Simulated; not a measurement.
Here are 2 structures of HfOSe, each relaxed with r2SCAN. Computed values alone, no measurements; non-magnetic cells, some hypothetical.

- Janus 1T monolayer: the sheet's in-plane cell has a = 3.454 Å, b = 3.454 Å (γ = 120.0°), and its outermost atoms lie 2.52 Å apart along the normal. Around Hf lie 3 O at 2.15 Å and 3 Se at 2.64 Å; around O lie 3 Hf at 2.15 Å; around Se lie 3 Hf at 2.64 Å.
- Janus 2H monolayer: in-plane lattice: a = 3.359 Å, b = 3.359 Å, γ = 120.0°; thickness between the outer nuclei 2.77 Å. Hf is surrounded by 3 O at 2.15 Å and 3 Se at 2.67 Å; O is surrounded by 3 Hf at 2.15 Å and 1 Se at 2.77 Å; Se is surrounded by 3 Hf at 2.67 Å and 1 O at 2.77 Å.

Question: Which is lowest in energy with r2SCAN, and by how much?

Answer: Among these cells the lowest with r2SCAN is Janus 1T monolayer, 307 meV an atom below the next, Janus 2H monolayer. Other structures, not computed here, could lie lower.

Question: Does the order change among the functionals that relaxed these cells?

Answer: Not for the lowest cell. PBEsol, LDA, PBE agree on the lowest cell. PBEsol: Janus 1T monolayer 0, Janus 2H monolayer 265 meV an atom. LDA: Janus 1T monolayer 0, Janus 2H monolayer 266 meV an atom.

Question: What gaps does HSE06 give on these cells?

Answer: Janus 1T monolayer: 1.99 i (Γ → Γ–M (0.80)); Janus 2H monolayer: 1.21 i (Γ → M) (eV; d direct, i indirect).

Question: What gaps does PBE give on these cells?

Answer: Janus 1T monolayer: 1.20 i (Γ → Γ–M (0.80)); Janus 2H monolayer: 0.58 i (Γ → Γ–M (0.90)) (eV; d direct, i indirect).

Spin-orbit coupling is left out, which matters wherever the heavy atoms make up the band edges.

Where an edge lies off the special points, it is a point of the mesh or the k point where a search put PBE's edge or least direct gap, reused for the other functionals, whose own edges may lie a little apart.

The meshes of the hybrids are coarse, so their gaps aren't converged to the digits shown.

Run times: 10 of the runs behind this (inputs of 3 atoms) took 15 to 52 s of wall time each (median 22 s), on 2 threads of AMD EPYC 7R13 (Zen 3), where recorded, plus one NVIDIA H100 GPU for 6 of the runs. Among them: PBE band structure (2 runs), 15 s each on 2 threads; r2SCAN relaxation, 17 s on one NVIDIA H100 GPU, with 2 threads; r2SCAN single point (2 runs), 24 to 25 s each on 2 threads; HSE06 single point, 50 s on one NVIDIA H100 GPU, with 2 threads. Each time covers all that its run computed. Some hosts were shared, and the program was a development build.
